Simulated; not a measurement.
The calculation used DFT PBE, scalar-relativistic, plane waves, PAW. Cutoff 420 eV, Γ-centred meshes of about 0.25 Å⁻¹ or finer for metals and 0.3 Å⁻¹ for insulators (2π included), Gaussian smearing. No spin polarisation.

A search over trial structures of Be7Te gave this relaxed cell.

Space group P-3 (No. 147). a = 3.883 Å, b = 3.883 Å, c = 14.252 Å, α = 90.00°, β = 90.00°, γ = 120.00°
| atom | site | symmetry | x | y | z |
| --- | --- | --- | --- | --- | --- |
| Be | 6g | 1 | 0.0045 | 0.3390 | 0.1901 |
| Be | 2d | 3.. | 0.3333 | 0.6667 | 0.3230 |
| Be | 6g | 1 | 0.3337 | 0.0005 | 0.9371 |
| Te | 2c | 3.. | 0.0000 | 0.0000 | 0.6099 |

**Question.** Is this structure dynamically stable?

**Answer.** As far as tested, yes. The phonons at Γ show no imaginary mode. (Phonon run: 12×12×4 k mesh, Gaussian smearing of 0.10 eV.) After random moves of the atoms it relaxes back. Other q points weren't tested. The optical modes at Γ run from 38 to 643 cm⁻¹. Be on a site of symmetry 1 has 10 Be at 2.21–2.28 Å; Be on a site of symmetry 3 is surrounded by 3 Be at 2.28 Å and 3 Te at 2.44 Å; Be on a second site of symmetry 1 has 12 Be at 2.21–2.24 Å; Te has 3 Be at 2.44 Å.

Spin–orbit coupling, which can matter for Te, is left out. Phonons of metals hang on the k mesh and the smearing.

Wall-clock times, where recorded: PBE cell relaxation (16 atoms), 2.7 min on one thread; PBE phonon run, 24 min on 3 threads. They ran on Intel Xeon at 2.7 GHz. Each time covers all that its run computed. The hosts were shared with other jobs. The program was a development build.
